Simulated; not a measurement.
# TiO$_{2}$: sound and stiffness along [100], [110] and [111]

Computed with DFT PBE0, scalar-relativistic, plane waves, PAW. Settings: 420 eV plane-wave cutoff, Γ-centred 6×6×6 mesh, fixed occupations. No spin polarisation.

The cell is fixed (symmetry leaves no force on the atoms) and stands under 0.0 GPa:
```xyz
3
Lattice="0.0000 2.3855 2.3855 2.3855 0.0000 2.3855 2.3855 2.3855 0.0000" Properties=species:S:1:pos:R:3 pbc="T T T"
Ti    0.0000    0.0000    0.0000
O     1.1927    1.1927    1.1927
O     3.5782    3.5782    3.5782
```

The cell is the ideal cubic fluorite prototype; this isn't the usual structure of the compound.

With ions relaxed, on the cubic axes: C11 = 703.3, C12 = 84.6, C44 = 43.7 GPa. The density is 4.885 g/cm³.

Problem. Is the crystal stable against strain, and how anisotropic is it?

Solution. Born's conditions hold: C11 + 2C12 = 872.4, C11 − C12 = 618.7 and C44 = 43.7 GPa are all positive. B = (C11 + 2C12)/3 = 290.8 GPa. The two shear moduli are C44 and C′ = (C11 − C12)/2 = 309.4 GPa, so Zener's ratio is A = C44/C′ = 0.14: the shear C44 is the soft one, as in NaCl, KCl, the halide perovskites and the bcc metals V, Nb, Cr and Mo. The Cauchy pressure C12 − C44 is 40.8 GPa; it would vanish for pair forces between atoms on inversion centres at zero pressure, and a positive value is usual with metallic or many-body binding, and where atoms off inversion centres relax under shear, which lowers C44.

Problem. Give the sound speeds along the three symmetry directions.

Solution. The Christoffel equation gives ρv² for each branch:
| direction | branch | ρv² | GPa | v (m/s) |
| --- | --- | --- | --- | --- |
| [100] | L | C11 | 703.3 | 11999 |
| [100] | T (×2) | C44 | 43.7 | 2992 |
| [110] | L | (C11 + C12 + 2C44)/2 | 437.6 | 9466 |
| [110] | T, u ∥ [001] | C44 | 43.7 | 2992 |
| [110] | T, u ∥ [1-10] | (C11 − C12)/2 | 309.4 | 7958 |
| [111] | L | (C11 + 2C12 + 4C44)/3 | 349.1 | 8454 |
| [111] | T (×2) | (C11 − C12 + C44)/3 | 220.8 | 6723 |

Problem. How does Young's modulus depend on direction?

Solution. Inverting gives S11 = 1.460, S12 = -0.157, S44 = 22.873 TPa⁻¹. Along a unit vector (l, m, n), 1/E = S11 − 2(S11 − S12 − S44/2)(l²m² + m²n² + n²l²), where the last bracket is 0, 1/4 and 1/3 for [100], [110] and [111]: E = 685, 157 and 125 GPa. With A < 1 the cube edge is stiffest. For a film on (001), the biaxial modulus is C11 + C12 − 2C12²/C11 = 768 GPa and the normal strain is −2C12/C11 = -0.24 times the in-plane one.

Cost: 2 runs of about 6.2 core-minutes in all, on Arm Neoverse V2 (shared hosts).